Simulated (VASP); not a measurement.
# TiN in VASP: notebook

The runs below take TiN through relaxation of the atoms, with PBE, PBEsol.

Program: VASP 6.6.1. These are calculated values, not measurements. Logs are shortened: lines on timing, memory, paths and dates and some standing lists are left out, and cuts for length are marked.

**1. Starting point**

The cell holds a slab with vacuum, 14 atoms: a = 2.998 Å, b = 2.998 Å, c = 26.720 Å, α = 90.00°, β = 90.00°, γ = 90.00°.

The cell was built by a generator and needn't be a form met in nature.

**2. Relaxation of the atoms, PBE**

File INCAR:

```
SYSTEM = TiN
ALGO = Normal
EDIFF = 1E-7
EDIFFG = -0.02
ENCUT = 520
GGA = PE
IBRION = 2
ISIF = 2
ISMEAR = 1
LASPH = .TRUE.
LCHARG = .FALSE.
LREAL = .FALSE.
LWAVE = .FALSE.
NELM = 100
NSW = 60
PREC = Accurate
SIGMA = 0.1
```

File KPOINTS:

```
k-points
0
G
  14 14 1
  0 0 0
```

File POSCAR:

```
TiN
1.0
    2.9981327522      0.0000000000      0.0000000000
    0.0000000000      2.9981327522      0.0000000000
    0.0000000000      0.0000000000     26.7200000000
Ti N
7 7
Direct
    0.0000000000      0.0000000000      0.2619760479
    0.5000000000      0.5000000000      0.3413173653
    0.0000000000      0.0000000000      0.4206586826
    0.5000000000      0.5000000000      0.5000000000
    0.0000000000      0.0000000000      0.5793413174
    0.5000000000      0.5000000000      0.6586826347
    0.0000000000      0.0000000000      0.7380239521
    0.5000000000      0.5000000000      0.2619760479
    0.0000000000      0.0000000000      0.3413173653
    0.5000000000      0.5000000000      0.4206586826
    0.0000000000      0.0000000000      0.5000000000
    0.5000000000      0.5000000000      0.5793413174
    0.0000000000      0.0000000000      0.6586826347
    0.5000000000      0.5000000000      0.7380239521
```

Potentials or basis: VASP PAW PBE potentials, release 64 (Ti_sv, N).

Launch:

```bash
$ cat potpaw_PBE.64/Ti_sv/POTCAR potpaw_PBE.64/N/POTCAR > POTCAR
$ mpirun -np 1 vasp_std > vasp.out
```

OUTCAR:

```text
SYSTEM = TiN
   EDIFF = 1E-7
   EDIFFG = -0.02
   ENCUT = 520
   GGA = PE
   IBRION = 2
   ISIF = 2
   ISMEAR = 1
   LASPH = .TRUE.
   LREAL = .FALSE.
   NELM = 100
   NSW = 60
   PREC = Accurate

 ion  position               nearest neighbor table
   1  0.000  0.000  0.262-   8 2.12   8 2.12   8 2.12   8 2.12   9 2.12
   2  0.500  0.500  0.341-  10 2.12   9 2.12   9 2.12   9 2.12   9 2.12   8 2.12
   3  0.000  0.000  0.421-   9 2.12  10 2.12  10 2.12  10 2.12  10 2.12  11 2.12
   4  0.500  0.500  0.500-  11 2.12  11 2.12  11 2.12  11 2.12  12 2.12  10 2.12
   5  0.000  0.000  0.579-  13 2.12  12 2.12  12 2.12  12 2.12  12 2.12  11 2.12
   6  0.500  0.500  0.659-  12 2.12  13 2.12  13 2.12  13 2.12  13 2.12  14 2.12
   7  0.000  0.000  0.738-  14 2.12  14 2.12  14 2.12  14 2.12  13 2.12
   8  0.500  0.500  0.262-   1 2.12   1 2.12   1 2.12   1 2.12   2 2.12
   9  0.000  0.000  0.341-   3 2.12   2 2.12   2 2.12   2 2.12   2 2.12   1 2.12
  10  0.500  0.500  0.421-   2 2.12   3 2.12   3 2.12   3 2.12   3 2.12   4 2.12
  11  0.000  0.000  0.500-   4 2.12   4 2.12   4 2.12   4 2.12   5 2.12   3 2.12
  12  0.500  0.500  0.579-   6 2.12   5 2.12   5 2.12   5 2.12   5 2.12   4 2.12
  13  0.000  0.000  0.659-   5 2.12   6 2.12   6 2.12   6 2.12   6 2.12   7 2.12
  14  0.500  0.500  0.738-   7 2.12   7 2.12   7 2.12   7 2.12   6 2.12

  LATTYP: Found a simple tetragonal cell.
 ALAT       =     2.9981327522
 C/A-ratio  =     8.9122137705

  Lattice vectors:

 A1 = (   2.9981327522,   0.0000000000,   0.0000000000)
 A2 = (   0.0000000000,   2.9981327522,   0.0000000000)
 A3 = (   0.0000000000,   0.0000000000,  26.7200000000)

Analysis of symmetry for initial positions (statically):
=====================================================================
 Subroutine PRICEL returns:
 Original cell was already a primitive cell.

 Routine SETGRP: Setting up the symmetry group for a
 simple tetragonal supercell.

 Subroutine GETGRP returns: Found 16 space group operations
 (whereof 16 operations were pure point group operations)
 out of a pool of 16 trial point group operations.

The static configuration has the point symmetry D_4h.

Analysis of symmetry for dynamics (positions and initial velocities):
=====================================================================
 Subroutine PRICEL returns:
 Original cell was already a primitive cell.

 Routine SETGRP: Setting up the symmetry group for a
 simple tetragonal supercell.

 Subroutine GETGRP returns: Found 16 space group operations
 (whereof 16 operations were pure point group operations)
 out of a pool of 16 trial point group operations.

The dynamic configuration has the point symmetry D_4h.

 Subroutine INISYM returns: Found 16 space group operations
 (whereof 16 operations are pure point group operations),
 and found     1 'primitive' translations

----------------------------------------------------------------------------------------

                                     Primitive cell

  volume of cell :     240.1807

  direct lattice vectors                    reciprocal lattice vectors
     2.998132752  0.000000000  0.000000000     0.333540935  0.000000000  0.000000000
     0.000000000  2.998132752  0.000000000     0.000000000  0.333540935  0.000000000
     0.000000000  0.000000000 26.720000000     0.000000000  0.000000000  0.037425150

  length of vectors
     2.998132752  2.998132752 26.720000000     0.333540935  0.333540935  0.037425150

  position of ions in fractional coordinates (direct lattice)
     0.000000000  0.000000000  0.261976048
     0.500000000  0.500000000  0.341317365
     0.000000000  0.000000000  0.420658683
     0.500000000  0.500000000  0.500000000
     0.000000000  0.000000000  0.579341317
     0.500000000  0.500000000  0.658682635
     0.000000000  0.000000000  0.738023952
     0.500000000  0.500000000  0.261976048
     0.000000000  0.000000000  0.341317365
     0.500000000  0.500000000  0.420658683
     0.000000000  0.000000000  0.500000000
     0.500000000  0.500000000  0.579341317
     0.000000000  0.000000000  0.658682635
     0.500000000  0.500000000  0.738023952

  ion indices of the primitive-cell ions
   primitive index   ion index
                 1           1
                 2           2
                 3           3
                 4           4
                 5           5
                 6           6
                 7           7
                 8           8
                 9           9
                10          10
                11          11
                12          12
                13          13
                14          14

----------------------------------------------------------------------------------------

 KPOINTS: k-points

Automatic generation of k-mesh.
 Grid dimensions read from file:
 generate k-points for:   14   14    1

 Generating k-lattice:

  Cartesian coordinates                     Fractional coordinates (reciprocal lattice)
     0.023824352  0.000000000  0.000000000     0.071428571  0.000000000  0.000000000
     0.000000000  0.023824352  0.000000000     0.000000000  0.071428571  0.000000000
     0.000000000  0.000000000  0.037425150     0.000000000  0.000000000  1.000000000

  Length of vectors
     0.023824352  0.023824352  0.037425150

  Shift w.r.t. Gamma in fractional coordinates (k-lattice)
     0.000000000  0.000000000  0.000000000

 Subroutine IBZKPT returns following result:
 ===========================================

 Found     36 irreducible k-points:

 Following reciprocal coordinates:
            Coordinates               Weight
  0.000000  0.000000  0.000000      1.000000
  0.071429  0.000000  0.000000      4.000000
  0.142857  0.000000  0.000000      4.000000
  0.214286  0.000000  0.000000      4.000000
  0.285714  0.000000  0.000000      4.000000
  0.357143  0.000000  0.000000      4.000000
[... 16 lines left out ...]
  0.285714  0.214286  0.000000      8.000000
  0.357143  0.214286  0.000000      8.000000
 [... further k-points ...]
   k-points           NKPTS =     36   k-points in BZ     NKDIM =     36   number of bands    NBANDS=     71
   number of dos      NEDOS =    301   number of ions     NIONS =     14
   total plane-waves  NPLWV = 115200
   dimension x,y,z NGX =    24 NGY =   24 NGZ =  200
   dimension x,y,z NGXF=    48 NGYF=   48 NGZF=  400
   ions per type =               7   7
   NGX,Y,Z   is equivalent  to a cutoff of  13.31, 13.31, 12.44 a.u.
   NGXF,Y,Z  is equivalent  to a cutoff of  26.62, 26.62, 24.89 a.u.
 SYSTEM =  TiN
   PREC   = accura    normal or accurate (medium, high low for compatibility)
   ISTART =      0    job   : 0-new  1-cont  2-samecut
   ICHARG =      2    charge: 1-file 2-atom 10-const
   ISPIN  =      1    spin polarized calculation?
   LNONCOLLINEAR =      F non collinear calculations
   LSORBIT =      F    spin-orbit coupling
   LASPH  =      T    aspherical Exc in radial PAW
   ENCUT  =  520.0 eV  38.22 Ry    6.18 a.u.   5.57  5.57 49.68*2*pi/ulx,y,z
   NELM   =    100;   NELMIN=  2; NELMDL= -5     # of ELM steps
   EDIFF  = 0.1E-06   stopping-criterion for ELM
   LREAL  =      F    real-space projection
   EDIFFG = -.2E-01   stopping-criterion for IOM
   NSW    =     60    number of steps for IOM
   IBRION =      2    ionic relax: 0-MD 1-quasi-New 2-CG
   NFREE  =      1    steps in history (QN), initial steepest desc. (CG)
   ISIF   =      2    stress and relaxation
   ISYM   =      2    0-nonsym 1-usesym 2-fastsym
   POTIM  = 0.5000    time-step for ionic-motion
   TEBEG  =    0.0;   TEEND  =   0.0 temperature during run
   PSTRESS=    0.0 pullay stress
   NELECT =     119.0000    total number of electrons
   NUPDOWN=      -1.0000    fix difference up-down
   EMIN   =  10.00;   EMAX   =-10.00  energy-range for DOS
   EFERMI =   0.00;   METHOD = LEGACY
   ISMEAR =     1;   SIGMA  =   0.10  broadening in eV -4-tet -1-fermi 0-gaus
   EFERMI_NEDOS =   21; number of points for ismear=-14 and -15
   IALGO  =     38    algorithm
   IMIX   =      4    mixing-type and parameters
     AMIX     =   0.40;   BMIX     =  1.00
     AMIX_MAG =   1.60;   BMIX_MAG =  1.00
  volume/ion in A,a.u.               =      17.16       115.77
  Fermi-wavevector in a.u.,A,eV,Ry     =   1.295421  2.447992 22.832165  1.678117
  Thomas-Fermi vector in A             =   2.426942
   LORBIT       =      0    0 simple, 1 ext, 2 COOP (PROOUT), +10 PAW based schemes
   GGA     = PE    functional components
   LHFCALC =     F    Hartree Fock is set to
   AEXX    =    0.0000 exact exchange contribution
   IVDW    =     0    specifies the selected vdW correction
   LEPSILON=     F    determine dielectric tensor
   LRPA    =     F    only Hartree local field effects (RPA)
 conjugate gradient relaxation of ions
 non-spin polarized calculation
 Methfessel and Paxton  Order N= 1 SIGMA  =   0.10
  energy-cutoff  :      520.00
  volume of cell :      240.18
 maximum number of plane-waves:      6520
 NGX is ok and might be reduce to    24
   NGX = 11   NGY = 11   NGZ = 99

--------------------------------------- Ionic step        1  -------------------------------------------

 number of electron     118.9999988 magnetization

 Free energy of the ion-electron system (eV)
  ---------------------------------------------------
  ext. energy  EPLUGINS =         0.00000000
  ---------------------------------------------------
  free energy    TOTEN  =      -135.71790659 eV

  energy without entropy =     -135.71690892  energy(sigma->0) =     -135.71757403

------------------------ aborting loop because EDIFF is reached ----------------------------------------

  FORCE on cell =-STRESS in cart. coord.  units (eV):
  Direction    XX          YY          ZZ          XY          YZ          ZX
  --------------------------------------------------------------------------------------
  -------------------------------------------------------------------------------------
  Total       -3.6173758     -3.6173758     -1.9401294      0.0000000     -0.0000000      0.0000000
  in kB      -24.1304845    -24.1304845    -12.9420507      0.0000000     -0.0000000      0.0000000
  external PRESSURE =     -20.4010066 kB  Pullay stress =       0.0000000 kB
[... 225 lines left out ...]
  energy  without entropy=     -136.0547145809  energy(sigma->0) =     -136.05199299

--------------------------------------- Ionic step        6  -------------------------------------------

 number of electron     118.9999987 magnetization

 Free energy of the ion-electron system (eV)
  ---------------------------------------------------
  ext. energy  EPLUGINS =         0.00000000
  ---------------------------------------------------
  free energy    TOTEN  =      -136.05079792 eV

  energy without entropy =     -136.05495188  energy(sigma->0) =     -136.05218257

 E-fermi :   5.0615     XC(G=0):  -7.8589

 val. band max:        5.0567829296   @ k =   0.2143   0.0714   0.0000
 cond. band min:       5.0797966565   @ k =   0.5000   0.2857   0.0000
 fundamental gap:      0.0230137269
 Fermi energy:         5.0614659251

 k-point     1 :       0.0000    0.0000    0.0000
  band No.  band energies     occupation
      1     -52.8027      2.00000
      2     -52.7624      2.00000
      3     -52.7552      2.00000
      4     -52.7421      2.00000
      5     -52.7129      2.00000
      6     -52.6032      2.00000
[... 1765 lines left out ...]
     70       6.7573     -0.00000
     71       7.0215     -0.00000

 [... further k-points ...]
[... 5 lines left out ...]
  --------------------------------------------------------------------------------------
  -------------------------------------------------------------------------------------
  Total       -3.5568067     -3.5568067     -0.0179218      0.0000000      0.0000000      0.0000000
  in kB      -23.7264449    -23.7264449     -0.1195514      0.0000000      0.0000000      0.0000000
  external PRESSURE =     -15.8574804 kB  Pullay stress =       0.0000000 kB
[... 29 lines left out ...]
  FREE ENERGIE OF THE ION-ELECTRON SYSTEM (eV)
  ---------------------------------------------------
  free  energy   TOTEN  =      -136.0507979150 eV

  energy  without entropy=     -136.0549518790  energy(sigma->0) =     -136.05218257

 reached required accuracy - stopping structural energy minimisation
```

Run time: 1.6 h. Hardware: 1 thread of Intel Xeon Platinum 8488C (Sapphire Rapids), shared host; peak memory 0.64 GiB.

What came out:

* Free energy: -136.0508 eV
* Energy gained by relaxing: 23.8 meV/atom
* Ionic steps: 6
* Largest force after relaxing: 0.014 eV/Å
* Band gap on the k mesh: none (metal or under the smearing width)

Forces on the atoms (eV/Å):
```
Ti   0.000  0.000 -0.005
Ti   0.000  0.000  0.006
Ti   0.000  0.000 -0.014
Ti   0.000  0.000  0.000
Ti   0.000  0.000  0.014
Ti   0.000  0.000 -0.006
Ti   0.000  0.000  0.005
N    0.000  0.000  0.004
N    0.000  0.000 -0.010
N    0.000  0.000  0.002
N    0.000  0.000  0.000
N    0.000  0.000 -0.002
N    0.000  0.000  0.010
N    0.000  0.000 -0.004
```

Step by step:
```tsv
step	energy change (eV)	largest force (eV/Å)	pressure (GPa)
1	0.0000	1.9507	-2.04
2	-0.3203	0.2936	-1.44
3	-0.3204	0.2746	-1.45
4	-0.3314	0.0978	-1.55
5	-0.3327	0.0327	-1.59
6	-0.3329	0.0144	-1.59
```

Final structure:
```
CELL_PARAMETERS angstrom
2.99813 0.00000 0.00000
0.00000 2.99813 0.00000
0.00000 0.00000 26.72000
ATOMIC_POSITIONS crystal
Ti 0.00000 0.00000 0.26567
Ti 0.50000 0.50000 0.34134
Ti 0.00000 0.00000 0.42032
Ti 0.50000 0.50000 0.50000
Ti 0.00000 0.00000 0.57968
Ti 0.50000 0.50000 0.65866
Ti 0.00000 0.00000 0.73433
N 0.50000 0.50000 0.25908
N 0.00000 0.00000 0.34053
N 0.50000 0.50000 0.42063
N 0.00000 0.00000 0.50000
N 0.50000 0.50000 0.57937
N 0.00000 0.00000 0.65947
N 0.50000 0.50000 0.74092
```

**3. Relaxation of the atoms, PBEsol**

File INCAR:

```
ALGO = Normal
EDIFF = 1E-7
EDIFFG = -0.02
ENCUT = 520
GGA = PS
IBRION = 2
ISIF = 2
ISMEAR = 1
LASPH = T
LCHARG = F
LREAL = F
LWAVE = F
NELM = 80
NSW = 60
PREC = Accurate
SIGMA = 0.1
```

File KPOINTS:

```
k-points
0
Gamma
  14 14 1
```

POSCAR is that of step 2.

Potentials or basis: VASP PAW PBE potentials, release 64 (Ti_sv, N).

Launch:

```bash
$ cat potpaw_PBE.64/Ti_sv/POTCAR potpaw_PBE.64/N/POTCAR > POTCAR
$ mpirun -np 1 vasp_std > vasp.out
```

It took 2.7 h on 1 thread of Intel Xeon Platinum 8488C (Sapphire Rapids), shared host; peak memory 0.64 GiB.

It converged, with:

| Property | Result |
| --- | --- |
| Free energy | -143.6777 eV |
| Energy gained by relaxing | 28.7 meV/atom |
| Ionic steps | 13 |
| Largest force after relaxing | 0.013 eV/Å |
| Band gap on the k mesh | none (metal or under the smearing width) |

Forces on the atoms (eV/Å):
```
Ti   0.000  0.000  0.001
Ti   0.000  0.000 -0.002
Ti   0.000  0.000 -0.013
Ti   0.000  0.000  0.000
Ti   0.000  0.000  0.013
Ti   0.000  0.000  0.002
Ti   0.000  0.000 -0.001
N    0.000  0.000 -0.003
N    0.000  0.000  0.013
N    0.000  0.000  0.000
N    0.000  0.000  0.000
N    0.000  0.000  0.000
N    0.000  0.000 -0.013
N    0.000  0.000  0.003
```

The path:
```
step  energy change (eV)  largest force (eV/Å)  pressure (GPa)
   1              0.0000                2.2557           -6.60
   2             -0.3546                0.3979           -5.70
   3             -0.3554                0.3300           -5.76
   4             -0.3701                0.1598           -5.68
   5             -0.3752                0.1737           -5.57
   6             -0.3816                0.1519           -5.38
   7             -0.3902                0.2044           -4.76
   8             -0.3955                0.1415           -4.58
   9             -0.3997                0.1082           -4.21
  10             -0.4013                0.0469           -4.18
  11             -0.4017                0.0631           -4.15
  12             -0.4020                0.0216           -4.11
  13             -0.4020                0.0128           -4.12
```

Final structure:
```cif
data_structure
_symmetry_space_group_name_H-M 'P 1'
_symmetry_Int_Tables_number 1
_cell_length_a 2.9981
_cell_length_b 2.9981
_cell_length_c 26.7200
_cell_angle_alpha 90.000
_cell_angle_beta 90.000
_cell_angle_gamma 90.000
_cell_volume 240.18
loop_
_atom_site_label
_atom_site_type_symbol
_atom_site_fract_x
_atom_site_fract_y
_atom_site_fract_z
_atom_site_occupancy
Ti1 Ti 0.00000 0.00000 0.26891 1
Ti2 Ti 0.50000 0.50000 0.34376 1
Ti3 Ti 0.00000 0.00000 0.42124 1
Ti4 Ti 0.50000 0.50000 0.50000 1
Ti5 Ti 0.00000 0.00000 0.57876 1
Ti6 Ti 0.50000 0.50000 0.65624 1
Ti7 Ti 0.00000 0.00000 0.73109 1
N1 N 0.50000 0.50000 0.26277 1
N2 N 0.00000 0.00000 0.34262 1
N3 N 0.50000 0.50000 0.42187 1
N4 N 0.00000 0.00000 0.50000 1
N5 N 0.50000 0.50000 0.57813 1
N6 N 0.00000 0.00000 0.65738 1
N7 N 0.50000 0.50000 0.73723 1
```

Levels at points of the mesh, in eV from the Fermi level:
```tsv
k point	band 56	band 57	band 58	band 59	band 60	band 61	band 62	band 63
(0.00, 0.00, 0.00)	-2.10	-2.10	-2.00	-2.00	-1.91	-1.36	-0.85	-0.62
(0.50, 0.00, 0.00)	-4.38	0.88	0.93	0.97	1.06	1.18	1.45	1.49
(0.50, 0.50, 0.00)	-2.78	-2.78	-2.61	-1.57	-1.57	-0.18	-0.18	0.96
```

Caveat: the PAW data sets were made with another functional, which shifts forces and pressure a little.
